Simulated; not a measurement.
Level of theory: DFT PBE, scalar-relativistic, plane waves, PAW. Settings: cutoff 420 eV, Γ-centred meshes spaced at most about 0.3 Å⁻¹, and about 0.25 Å⁻¹ or finer for metals (2π included), Gaussian smearing. No spin polarisation.

Each guess is relaxed in cell and atoms at zero pressure, on a coarse mesh first where it starts far from rest and then on a converged one. The steps can't lower the symmetry of the start, but it can rise. Energies are static (0 K, no zero-point motion).

Two unrelaxed guesses for CdSe:

A.

```
Cd Se
1.0
     1.55386   -2.72401    0.00000
     1.55386    2.72401    0.00000
     0.00000    0.00000    7.27818
Cd Se
1 1
Direct
  0.50000 0.50000 0.50000
  0.50000 0.50000 0.00000
```

B.

```
Cd Se
1.0
     3.70631    0.00000    0.00000
     0.00000    3.70631    0.00000
     0.00000    0.00000    3.70631
Cd Se
1 1
Direct
  0.00000 0.00000 0.00000
  0.50000 0.50000 0.50000
```

Question: Do they relax into the same structure? If not, which is lower?

Answer: No. B ends lower, by 132 meV/atom. A: Cmmm at 30.8 Å³/atom → P6/mmm at 23.2 Å³/atom; B: Pm-3m at 25.5 Å³/atom → Pm-3m (caesium chloride type) at 22.5 Å³/atom. Counting Se atoms around Cd (those within 1.25 times the shortest such distance or 1.15 times the sum of covalent radii), the end of A has Cd 2 and the end of B has Cd 8. End of A. Conventional cell: a = 2.953 Å, c = 6.151 Å. Cd has 6 Cd at 2.95 Å and 2 Se at 3.08 Å; Se is surrounded by 6 Se at 2.95 Å and 2 Cd at 3.08 Å. End of B. Conventional cell: a = 3.557 Å. Around Cd lie 8 Se at 3.08 Å and 6 Cd at 3.56 Å; around Se lie 8 Cd at 3.08 Å and 6 Se at 3.56 Å.

Ends held by symmetry can be saddle points. Neither end is the lowest form computed: that has the zinc blende type, space group F-43m (No. 216), is reached from a Materials Project cell and lies 0.60 eV/atom below the better end. Some structure types and database cells were kept out of the candidates from the start, so a known form may be missing.
